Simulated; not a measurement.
## Run, LaSi2Ir2

input.yaml

```yaml
crystal:
  lattice:
    - [0.048887, 4.013838, 0.036006]
    - [4.075605, 0.048887, 0.111178]
    - [1.923097, 1.986298, -4.907539]
  atoms:
    - { symbol: Si, position: [0.392343, 0.39159, 0.266176] }
    - { symbol: Si, position: [0.624877, 0.582137, 0.757694] }
    - { symbol: Ir, position: [0.724842, 0.279325, 0.478729] }
    - { symbol: Ir, position: [0.256078, 0.798514, 0.475033] }
    - { symbol: La, position: [0.01422, 0.021773, 0.978122] }
kpoints:
  mp_grid: { grid: [5, 5, 4], shift: [0.5, 0.5, 0.5] }
magnetization:
  spin_polarized: false
scf:
  occupations: { method: fermi_dirac }
  lower_state_search: "off"
  max_iter: 200
hamiltonian:
  pseudopotentials: { kind: paw }
  xc: pbe
basis:
  ecutwfc: 420
  fft_grid_basis: typed
output:
  forces: true
  stress: true
  eigenvalues: true
  bader: true
  populations: true
  elf: true
  write_potential: true
  volumetric_format: npy
  dos:
    e_range: [-12, 8]
    de: 0.05
    projected: { site_lists: { Ir: [Ir], La: [La], Si: [Si] } }
checkpoint:
  read: saved_state
```

The saved state is an earlier solution for the same cell, perhaps on another mesh. 

Excerpt of what it printed:

```
Free energy (F): -31395.5698 eV
Harris-Foulkes:  -31395.5698 eV  (|F-HF|=2.14e-8)
Internal energy: -31395.5054 eV  (E = F + TS)
E sigma→0 (E₀):  -31395.5376 eV
Entropy (-TS):   -0.0644 eV (-12.871 meV/atom)
Fermi energy:    17.7753 eV
--- Per-component energies (eV) ---
  E_band       = -311.4798
  E_kinetic    = 1544.4534
  E_local      = -4144.8456  (includes V_loc(G=0)·N_el)
  E_nonlocal   = 294.5737
  E_hartree    = 1692.3421
  E_xc         = -796.3314
  E_vxc        = -855.4334  (∫ρ·V_xc dr)
  E_paw        = -24890.8711  (= ΣΔE_a)
  E_vpaw       = -534.9057  (= ΣTr[D̂ρ^β])
  E_aug_tail   = 0.0001  (compensation charges beyond the density's cutoff)
  E_ewald      = -5094.8267
  E_smearing   = -0.0644  (= −TS)
--- Forces (eV/Å), atoms counted from 1 ---
  atom   1  Si    -0.2989    -5.5875     4.7240
  atom   2  Si     2.9932    -0.1252    -0.1660
  atom   3  Ir    -1.5765     6.6798    -2.2640
  atom   4  Ir    -0.6529    -1.0495    -1.6178
  atom   5  La    -0.4650     0.0824    -0.6762
--- Stress (GPa, compression-positive) ---
       23.9402      -3.1510      -8.7328
       -3.1510      30.6438     -11.6698
       -8.7328     -11.6698      24.8746
  P = ⅓ Tr σ = 26.4862 GPa (264.862 kbar)
--- Löwdin populations: 5 sites ---
  site symbol       q [e]
     0     Si      4.0050
     1     Si      4.0888
     2     Ir     16.6589
     3     Ir     16.6239
     4     La     11.1460
  spilling = 0.0090 (of n_electrons = 53.0000)
--- Bader charges: 5 sites ---
  site symbol  charge [e]  shift [e]
     0     Si      1.3202     0.0236
     1     Si      0.4662     0.0121
     2     Ir     -1.7621     0.0169
     3     Ir     -1.4438     0.0188
     4     La      1.4196     0.0000
```

Total energies depend on the potentials used, so only differences within one code and one set of settings carry meaning.

Origin: a strained cell with displaced atoms, so it need not be a known compound. Caveats: the k mesh is coarse if the cell is a metal; atoms or cell far from equilibrium; f levels without a U or exact exchange are poorly placed.

The run behind this (5 atoms in its input) took 76 s on 2 threads (processor not recorded). The program was a development build.
